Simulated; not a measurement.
## Field gradients at the nuclei in KScBP2HO9 at a changed volume

The cell is a measured structure from the Crystallography Open Database (COD), relaxed with PBE at fixed cell and then changed (volume scaled by 1.04).

```cif
data_KScBP2HO9
_symmetry_space_group_name_H-M 'P-1'
_symmetry_Int_Tables_number 2
_cell_length_a 5.3389
_cell_length_b 8.3828
_cell_length_c 8.4994
_cell_angle_alpha 88.216
_cell_angle_beta 79.701
_cell_angle_gamma 86.667
loop_
_atom_site_label
_atom_site_type_symbol
_atom_site_symmetry_multiplicity
_atom_site_Wyckoff_symbol
_atom_site_fract_x
_atom_site_fract_y
_atom_site_fract_z
K K 2 i 0.7201 0.3226 0.1179
Sc Sc 2 i 0.2784 0.1965 0.8009
B B 2 i 0.1060 0.2679 0.4400
H H 2 i 0.4055 0.1194 0.4768
P9 P 2 i 0.1948 0.5733 0.3004
P11 P 2 i 0.2132 0.0591 0.1918
O13 O 2 i 0.0339 0.4104 0.7906
O15 O 2 i 0.0250 0.1527 0.3312
O17 O 2 i 0.0676 0.9171 0.1493
O19 O 2 i 0.1324 0.6638 0.4651
O21 O 2 i 0.2764 0.1789 0.0469
O23 O 2 i 0.2619 0.3915 0.3396
O25 O 2 i 0.2742 0.1877 0.5444
O27 O 2 i 0.4421 0.6342 0.1992
O29 O 2 i 0.4650 0.0055 0.2546
```

One atom of each set is listed.

Method: Kohn–Sham DFT, PBE, plane waves and PAW, scalar-relativistic, 420 eV cutoff, Γ-centred 4×3×3 k-points, Fermi–Dirac smearing 0.02 eV.

C_Q = eQV_zz/h, which is 24.18 MHz for Q = 1 b and V_zz = 10²¹ V/m²; η = (V_xx − V_yy)/V_zz.

³⁹K: I = 3/2, Q = 60.30 mb; 45Sc: I = 7/2, Q = -220.0 mb; B-10: I = 3, Q = 84.59 mb; ²H: I = 1, Q = 2.858 mb; 17O: I = 5/2, Q = -25.58 mb. Quadrupole moments are those of Pyykkö's year-2017 table.

Question: Give the quadrupolar parameters of the distinct sites.

Answer: 

```csv
site,atoms,first shell,"V_xx, V_yy, V_zz (10²¹ V/m²)",η,C_Q (MHz)
K,2,10 O at 2.85–3.15 Å,"-0.067, -0.86, 0.93",0.86,1.35
Sc,2,6 O at 2.09–2.19 Å,"-0.25, -0.94, 1.19",0.58,-6.32
B,2,4 O at 1.47–1.51 Å,"-0.100, -0.20, 0.30",0.33,0.612
H,2,1 O at 0.99 Å; also 1 O at 2.11 Å,"-1.55, -1.98, 3.53",0.12,0.244
P9,2,4 O at 1.55–1.59 Å,"-0.076, -2.28, 2.35",0.94,–
P11,2,4 O at 1.54–1.60 Å,"-0.83, -1.41, 2.24",0.26,–
O13,2,"1 P at 1.56 Å, 1 Sc at 2.16 Å, angle 125°; also 2 K at 2.86–3.07 Å","-3.54, -5.70, 9.24",0.23,-5.72
O15,2,"1 B at 1.49 Å, 1 P at 1.60 Å, angle 125°; also 1 K at 2.93 Å","-2.33, -9.51, 11.84",0.61,-7.32
O17,2,"1 P at 1.54 Å, 1 Sc at 2.10 Å, angle 145°; also 1 K at 3.10 Å","-4.00, -5.84, 9.84",0.19,-6.09
O19,2,"1 B at 1.47 Å, 1 P at 1.59 Å, angle 133°","-3.98, -8.83, 12.81",0.38,-7.92
O21,2,"1 P at 1.57 Å, 1 Sc at 2.09 Å, angle 141°; also 2 K at 2.88–3.10 Å","-4.34, -5.20, 9.54",0.09,-5.90
O23,2,"1 B at 1.51 Å, 1 P at 1.58 Å, angle 131°; also 1 K at 2.85 Å","-3.19, -9.18, 12.37",0.48,-7.65
O25,2,"1 H at 0.99 Å, 1 B at 1.49 Å, 1 Sc at 2.19 Å","1.21, 11.94, -13.15",0.82,8.14
O27,2,"1 P at 1.55 Å, 1 Sc at 2.12 Å, angle 142°; also 2 K at 2.97–2.98 Å","-3.72, -6.03, 9.75",0.24,-6.03
O29,2,"1 P at 1.57 Å, 1 Sc at 2.13 Å, angle 131°; also 1 K at 3.15 Å","-3.36, -5.94, 9.29",0.28,-5.75
```

At O13, O17, O21, O27 and O29 V_zz points along the shorter of its two bonds, to P (within 5°) in each case. At O15, O19 and O23 V_zz runs parallel to the line that joins its two neighbours (within 8°) in each case. At H V_zz points along its bond to O (within 3°).

P has no stable isotope with a ground-state quadrupole moment in the table, so no C_Q is given.

The atoms aren't relaxed in the changed cell (largest force 0.7 eV/Å). Where η is near 1 the sign of V_zz means little.

The run took 55 s of wall time (55 s of CPU time) and 1.1 GiB at its peak, on 1 thread of Intel Xeon Platinum 8559C (Emerald Rapids) (x86_64; 48 cores open to the job, memory cap 3.0 GiB, no GPU), a shared host with a load of 0.4 a core.
